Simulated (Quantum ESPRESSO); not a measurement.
# Pd(100) under a row of overlayers, part 6 of 12

Aim: how a monolayer of each of several elements shifts the work function of Pd(100).

Quantum ESPRESSO 7.5; plane-wave DFT, PBE, GBRV ultrasoft pseudopotentials.

So far. Step 9 (Self-consistent run, Li overlayer): Inside the slab this potential holds the local part of the pseudopotentials, which can be repulsive at the nuclei; only its value in the vacuum has a meaning of its own. Step 10 (Projected density of states, Li overlayer): The atomic orbitals miss 0.1 % of the occupied states; for empty states the projections can miss much more.

## (11) Relaxation with pw.x, Na overlayer

System of this step: Pd(100), 5 layers, one monolayer of Na on hollow sites. The cell holds 6 atoms: 5 Pd and 1 Na. Cell: a = 2.751 Å, b = 2.751 Å, c = 26.780 Å, α = 90.0°, β = 90.0°, γ = 90.0°. It derives from Pd. Vacuum lies along c.

Na.relax.in reads:

```
&control
  prefix = 'Na.relax'
  outdir = './out'
  pseudo_dir = './pseudo'
  nstep = 40
  forc_conv_thr = 0.001
  calculation = 'relax'
/
&system
  ibrav = 0
  nat = 6
  ntyp = 2
  ecutwfc = 40
  ecutrho = 200
  occupations = 'smearing'
  smearing = 'mv'
  degauss = 0.02
/
&electrons
  conv_thr = 1e-07
  mixing_beta = 0.4
  electron_maxstep = 120
  mixing_mode = 'local-TF'
/
&ions
/
ATOMIC_SPECIES
  Pd  106.4200  pd_pbe_v1.4.uspp.F.UPF
  Na  22.9898  na_pbe_v1.5.uspp.F.UPF
CELL_PARAMETERS angstrom
  2.75064537881567 0.00000000000000 0.00000000000000
  0.00000000000000 2.75064537881567 0.00000000000000
  0.00000000000000 0.00000000000000 26.78000000000000
ATOMIC_POSITIONS crystal
  Pd  0.000000000000 0.000000000000 0.309932785661 0 0 0
  Pd  0.500000000000 0.500000000000 0.382561613144 0 0 0
  Pd  0.000000000000 0.000000000000 0.455190440627 0 0 0
  Pd  0.500000000000 0.500000000000 0.527819268111
  Pd  0.000000000000 0.000000000000 0.600448095594
  Na  0.500000000000 0.500000000000 0.688176112577
K_POINTS automatic
  10 10 1 0 0 0
```

Run with:

```
OMP_NUM_THREADS=1 mpirun -n 4 pw.x -nk 4 -in Na.relax.in > Na.relax.out
```

The log of the run:

```text
[banner, memory and clock lines left out]
Program PWSCF v.7.5 starts
[...]
Message from routine setup:
[...]
number of electrons       =        89.00
     number of Kohn-Sham states=           54
     kinetic-energy cutoff     =      40.0000  Ry
     charge density cutoff     =     200.0000  Ry
[...]
number of k points=    21  Marzari-Vanderbilt smearing, width (Ry)=  0.0200
[...]
Dense  grid:    65367 G-vectors     FFT dimensions: (  24,  24, 240)
[...]
negative rho (up, down):  3.863E-01 0.000E+00
     Starting wfcs are   65 randomized atomic wfcs
[...]
negative rho (up, down):  4.434E-01 0.000E+00
[...]
estimated scf accuracy    <     293.93771061 Ry
[...]
negative rho (up, down):  4.420E-01 0.000E+00
[...]
estimated scf accuracy    <      29.32278271 Ry
[...]
negative rho (up, down):  4.471E-01 0.000E+00
[...]
estimated scf accuracy    <      18.45835516 Ry
[...]
negative rho (up, down):  4.387E-01 0.000E+00
[...]
estimated scf accuracy    <       3.63758804 Ry
[...]
negative rho (up, down):  4.382E-01 0.000E+00
[...]
estimated scf accuracy    <      15.59361947 Ry
[...]
negative rho (up, down):  4.236E-01 0.000E+00
[...]
estimated scf accuracy    <       8.20456024 Ry
[...]
negative rho (up, down):  4.115E-01 0.000E+00
[...]
estimated scf accuracy    <       2.11346453 Ry
[...]
negative rho (up, down):  4.000E-01 0.000E+00
[...]
estimated scf accuracy    <       1.41185224 Ry
[...]
negative rho (up, down):  3.905E-01 0.000E+00
[...]
estimated scf accuracy    <       0.21492578 Ry
[...]
negative rho (up, down):  3.885E-01 0.000E+00
[...]
estimated scf accuracy    <       0.54433988 Ry
[...]
negative rho (up, down):  3.954E-01 0.000E+00
[...]
estimated scf accuracy    <       0.31729174 Ry
[...]
negative rho (up, down):  3.905E-01 0.000E+00
[...]
estimated scf accuracy    <       1.29108247 Ry
[...]
negative rho (up, down):  3.903E-01 0.000E+00
[...]
estimated scf accuracy    <       1.22397450 Ry
[...]
negative rho (up, down):  3.905E-01 0.000E+00
[...]
estimated scf accuracy    <       0.72994943 Ry
[...]
negative rho (up, down):  3.921E-01 0.000E+00
[...]
estimated scf accuracy    <       1.26872517 Ry
[...]
negative rho (up, down):  3.937E-01 0.000E+00
[...]
estimated scf accuracy    <       0.13205429 Ry
[...]
negative rho (up, down):  3.905E-01 0.000E+00
[...]
estimated scf accuracy    <       0.02667880 Ry
[...]
negative rho (up, down):  4.061E-01 0.000E+00
[...]
estimated scf accuracy    <       0.06860929 Ry
[...]
negative rho (up, down):  3.961E-01 0.000E+00
[...]
estimated scf accuracy    <       0.01447834 Ry
[...]
negative rho (up, down):  4.004E-01 0.000E+00
[...]
estimated scf accuracy    <       0.01624162 Ry
[...]
negative rho (up, down):  3.959E-01 0.000E+00
[...]
estimated scf accuracy    <       0.00208124 Ry
[...]
negative rho (up, down):  3.952E-01 0.000E+00
[...]
estimated scf accuracy    <       0.00260593 Ry
[...]
negative rho (up, down):  3.931E-01 0.000E+00
[...]
estimated scf accuracy    <       0.00230906 Ry
[...]
negative rho (up, down):  3.922E-01 0.000E+00
[...]
estimated scf accuracy    <       0.00039834 Ry
[...]
negative rho (up, down):  3.915E-01 0.000E+00
[...]
estimated scf accuracy    <       0.00009324 Ry
[...]
negative rho (up, down):  3.911E-01 0.000E+00
[...]
estimated scf accuracy    <       0.00004678 Ry
[...]
negative rho (up, down):  3.908E-01 0.000E+00
[...]
estimated scf accuracy    <       0.00000923 Ry
[...]
negative rho (up, down):  3.907E-01 0.000E+00
[...]
estimated scf accuracy    <       0.00000087 Ry
[...]
negative rho (up, down):  3.907E-01 0.000E+00
[...]
estimated scf accuracy    <       0.00000024 Ry
[...]
negative rho (up, down):  3.907E-01 0.000E+00
[...]
estimated scf accuracy    <       0.00000013 Ry
[...]
negative rho (up, down):  3.907E-01 0.000E+00
[...]
the Fermi energy is     5.1104 ev
!    total energy              =   -1088.77687593 Ry
     estimated scf accuracy    <       0.00000003 Ry
     smearing contrib. (-TS)   =       0.00283602 Ry
     internal energy E=F+TS    =   -1088.77971195 Ry
[...]
one-electron contribution =  -10867.85545509 Ry
     hartree contribution      =    5465.15314607 Ry
     xc contribution           =    -171.17227559 Ry
     ewald contribution        =    4485.09487266 Ry
     convergence has been achieved in  31 iterations
     negative rho (up, down):  3.907E-01 0.000E+00
[...]
Total force =     0.028772     Total SCF correction =     0.000735
[...]
negative rho (up, down):  3.897E-01 0.000E+00
[...]
negative rho (up, down):  3.897E-01 0.000E+00
[...]
estimated scf accuracy    <       0.01239927 Ry
[...]
negative rho (up, down):  3.897E-01 0.000E+00
[...]
estimated scf accuracy    <       0.00260477 Ry
[...]
negative rho (up, down):  3.898E-01 0.000E+00
[...]
estimated scf accuracy    <       0.00131111 Ry
[...]
negative rho (up, down):  3.898E-01 0.000E+00
[...]
estimated scf accuracy    <       0.00047336 Ry
[...]
negative rho (up, down):  3.899E-01 0.000E+00
[...]
estimated scf accuracy    <       0.00002395 Ry
[...]
negative rho (up, down):  3.898E-01 0.000E+00
[...]
estimated scf accuracy    <       0.00000835 Ry
[...]
negative rho (up, down):  3.898E-01 0.000E+00
[...]
estimated scf accuracy    <       0.00000098 Ry
[...]
negative rho (up, down):  3.898E-01 0.000E+00
[...]
the Fermi energy is     5.1132 ev
!    total energy              =   -1088.77764348 Ry
     estimated scf accuracy    <       0.00000006 Ry
     smearing contrib. (-TS)   =       0.00287514 Ry
     internal energy E=F+TS    =   -1088.78051862 Ry
[...]
one-electron contribution =  -10858.57351544 Ry
     hartree contribution      =    5460.52720964 Ry
     xc contribution           =    -171.17056719 Ry
     ewald contribution        =    4480.43635437 Ry
     convergence has been achieved in   8 iterations
     negative rho (up, down):  3.898E-01 0.000E+00
[...]
Total force =     0.024773     Total SCF correction =     0.000535
[...]
WARNING: bfgs curvature condition failed, Theta= 0.936
[...]
negative rho (up, down):  3.892E-01 0.000E+00
[...]
negative rho (up, down):  3.891E-01 0.000E+00
[...]
estimated scf accuracy    <       0.02508181 Ry
[...]
negative rho (up, down):  3.892E-01 0.000E+00
[...]
estimated scf accuracy    <       0.00209495 Ry
[...]
negative rho (up, down):  3.892E-01 0.000E+00
[...]
estimated scf accuracy    <       0.00338447 Ry
[...]
negative rho (up, down):  3.893E-01 0.000E+00
[...]
estimated scf accuracy    <       0.00042924 Ry
[...]
negative rho (up, down):  3.893E-01 0.000E+00
[...]
estimated scf accuracy    <       0.00006536 Ry
[...]
negative rho (up, down):  3.893E-01 0.000E+00
[...]
estimated scf accuracy    <       0.00001271 Ry
[...]
negative rho (up, down):  3.892E-01 0.000E+00
[...]
estimated scf accuracy    <       0.00000136 Ry
[...]
negative rho (up, down):  3.892E-01 0.000E+00
[...]
estimated scf accuracy    <       0.00000005 Ry
[...]
negative rho (up, down):  3.892E-01 0.000E+00
[...]
estimated scf accuracy    <       0.00000003 Ry
[...]
negative rho (up, down):  3.892E-01 0.000E+00
[...]
estimated scf accuracy    <       0.00000001 Ry
[...]
negative rho (up, down):  3.892E-01 0.000E+00
[...]
estimated scf accuracy    <          8.4E-09 Ry
[...]
negative rho (up, down):  3.892E-01 0.000E+00
[...]
the Fermi energy is     5.1132 ev
!    total energy              =   -1088.77837293 Ry
     estimated scf accuracy    <          3.0E-09 Ry
     smearing contrib. (-TS)   =       0.00290848 Ry
     internal energy E=F+TS    =   -1088.78128140 Ry
[...]
one-electron contribution =  -10848.03987218 Ry
     hartree contribution      =    5455.29363057 Ry
     xc contribution           =    -171.16933670 Ry
     ewald contribution        =    4475.13429690 Ry
     convergence has been achieved in  12 iterations
     negative rho (up, down):  3.892E-01 0.000E+00
[...]
Total force =     0.021012     Total SCF correction =     0.000180
[...]
negative rho (up, down):  3.884E-01 0.000E+00
[...]
negative rho (up, down):  3.884E-01 0.000E+00
[...]
estimated scf accuracy    <       0.07231148 Ry
[...]
negative rho (up, down):  3.885E-01 0.000E+00
[...]
estimated scf accuracy    <       0.00576765 Ry
[...]
negative rho (up, down):  3.887E-01 0.000E+00
[...]
estimated scf accuracy    <       0.00934600 Ry
[...]
negative rho (up, down):  3.888E-01 0.000E+00
[...]
estimated scf accuracy    <       0.00108850 Ry
[...]
negative rho (up, down):  3.888E-01 0.000E+00
[...]
estimated scf accuracy    <       0.00017842 Ry
[...]
negative rho (up, down):  3.887E-01 0.000E+00
[...]
estimated scf accuracy    <       0.00003185 Ry
[...]
negative rho (up, down):  3.886E-01 0.000E+00
[...]
estimated scf accuracy    <       0.00000358 Ry
[...]
negative rho (up, down):  3.886E-01 0.000E+00
[...]
estimated scf accuracy    <       0.00000017 Ry
[...]
negative rho (up, down):  3.886E-01 0.000E+00
[...]
estimated scf accuracy    <       0.00000008 Ry
[...]
negative rho (up, down):  3.886E-01 0.000E+00
[...]
estimated scf accuracy    <       0.00000004 Ry
[...]
negative rho (up, down):  3.885E-01 0.000E+00
[...]
estimated scf accuracy    <       0.00000003 Ry
[...]
negative rho (up, down):  3.885E-01 0.000E+00
[...]
estimated scf accuracy    <          9.2E-09 Ry
[...]
negative rho (up, down):  3.885E-01 0.000E+00
[...]
the Fermi energy is     5.1160 ev
!    total energy              =   -1088.77926544 Ry
     estimated scf accuracy    <          1.0E-09 Ry
     smearing contrib. (-TS)   =       0.00294411 Ry
     internal energy E=F+TS    =   -1088.78220954 Ry
[...]
one-electron contribution =  -10831.49119440 Ry
     hartree contribution      =    5447.05988472 Ry
     xc contribution           =    -171.16756671 Ry
     ewald contribution        =    4466.81666685 Ry
     convergence has been achieved in  13 iterations
     negative rho (up, down):  3.885E-01 0.000E+00
[...]
Total force =     0.016287     Total SCF correction =     0.000107
[...]
negative rho (up, down):  3.902E-01 0.000E+00
[...]
negative rho (up, down):  3.901E-01 0.000E+00
[...]
estimated scf accuracy    <       0.18999532 Ry
[...]
negative rho (up, down):  3.904E-01 0.000E+00
[...]
estimated scf accuracy    <       0.01496211 Ry
[...]
negative rho (up, down):  3.907E-01 0.000E+00
[...]
estimated scf accuracy    <       0.02289164 Ry
[...]
negative rho (up, down):  3.908E-01 0.000E+00
[...]
estimated scf accuracy    <       0.00236265 Ry
[...]
negative rho (up, down):  3.908E-01 0.000E+00
[...]
estimated scf accuracy    <       0.00051393 Ry
[...]
negative rho (up, down):  3.906E-01 0.000E+00
[...]
estimated scf accuracy    <       0.00007646 Ry
[...]
negative rho (up, down):  3.904E-01 0.000E+00
[...]
estimated scf accuracy    <       0.00000885 Ry
[...]
negative rho (up, down):  3.903E-01 0.000E+00
[...]
estimated scf accuracy    <       0.00000051 Ry
[...]
negative rho (up, down):  3.903E-01 0.000E+00
[...]
estimated scf accuracy    <       0.00000017 Ry
[...]
negative rho (up, down):  3.903E-01 0.000E+00
[...]
estimated scf accuracy    <       0.00000008 Ry
[...]
negative rho (up, down):  3.903E-01 0.000E+00
[...]
estimated scf accuracy    <       0.00000007 Ry
[...]
negative rho (up, down):  3.902E-01 0.000E+00
[...]
estimated scf accuracy    <       0.00000002 Ry
[...]
negative rho (up, down):  3.902E-01 0.000E+00
[...]
the Fermi energy is     5.1271 ev
!    total energy              =   -1088.78088603 Ry
     estimated scf accuracy    <          6.9E-10 Ry
     smearing contrib. (-TS)   =       0.00292982 Ry
     internal energy E=F+TS    =   -1088.78381586 Ry
[...]
one-electron contribution =  -10746.61713529 Ry
     hartree contribution      =    5404.76180510 Ry
     xc contribution           =    -171.16026047 Ry
     ewald contribution        =    4424.23177481 Ry
     convergence has been achieved in   9 iterations
     negative rho (up, down):  3.895E-01 0.000E+00
[...]
Total force =     0.002745     Total SCF correction =     0.000103
[...]
negative rho (up, down):  3.893E-01 0.000E+00
[...]
negative rho (up, down):  3.893E-01 0.000E+00
[...]
estimated scf accuracy    <       0.00140151 Ry
[...]
negative rho (up, down):  3.893E-01 0.000E+00
[...]
estimated scf accuracy    <       0.00013130 Ry
[...]
negative rho (up, down):  3.893E-01 0.000E+00
[...]
estimated scf accuracy    <       0.00024593 Ry
[...]
negative rho (up, down):  3.893E-01 0.000E+00
[...]
estimated scf accuracy    <       0.00003406 Ry
[...]
negative rho (up, down):  3.893E-01 0.000E+00
[...]
estimated scf accuracy    <       0.00000258 Ry
[...]
negative rho (up, down):  3.893E-01 0.000E+00
[...]
estimated scf accuracy    <       0.00000059 Ry
[...]
negative rho (up, down):  3.893E-01 0.000E+00
[...]
estimated scf accuracy    <       0.00000006 Ry
[...]
negative rho (up, down):  3.893E-01 0.000E+00
[...]
estimated scf accuracy    <          4.7E-09 Ry
[...]
negative rho (up, down):  3.893E-01 0.000E+00
[...]
estimated scf accuracy    <          1.3E-09 Ry
[...]
negative rho (up, down):  3.893E-01 0.000E+00
[...]
estimated scf accuracy    <          1.5E-09 Ry
[...]
negative rho (up, down):  3.893E-01 0.000E+00
[...]
```

The job ended after 15 min (4 MPI ranks of Arm Neoverse V1, shared host; peak memory 0.72 GiB).

Step by step:

```csv
step,energy less that of the first step (eV),largest force (eV/Å)
1,0.0000,0.6909
2,-0.0104,0.5857
3,-0.0204,0.4828
4,-0.0325,0.3398
5,-0.0449,0.2433
6,-0.0506,0.2451
7,-0.0518,0.2000
8,-0.0529,0.1408
9,-0.0540,0.0569
10,-0.0543,0.0560
11,-0.0544,0.0551
12,-0.0546,0.0531
13,-0.0547,0.0501
14,-0.0550,0.0452
15,-0.0554,0.0381
16,-0.0558,0.0327
17,-0.0561,0.0208
```

The atoms that moved most (Å):

```csv
atom,dx,dy,dz,length
Pd5,0.000,0.000,0.162,0.162
Pd4,0.000,0.000,0.078,0.078
```

The relaxation lowers the energy by 9 meV an atom. On the free atoms the largest force ends at 0.021 eV/Å.

Numbers from this step:

- free energy: -14813.6202 eV
- Fermi energy: 5.121 eV

(Continued in part 7 of 12.)

[Logs are printed without paths, hosts, clocks, repeated set-up lines and the standing remarks that a program may print on its own settings, such as how far it seeks lower states.]

[Hosts, paths, dates, database ids (printed as entryN), source tags and the programs' standing remarks are cut or masked in the printed files.]

[Maps of the electrostatic potential energy from the unnamed code leave out the sawtooth potential of an applied field or a dipole correction, so their vacuum need not be flat; planar profiles and work functions include it.]
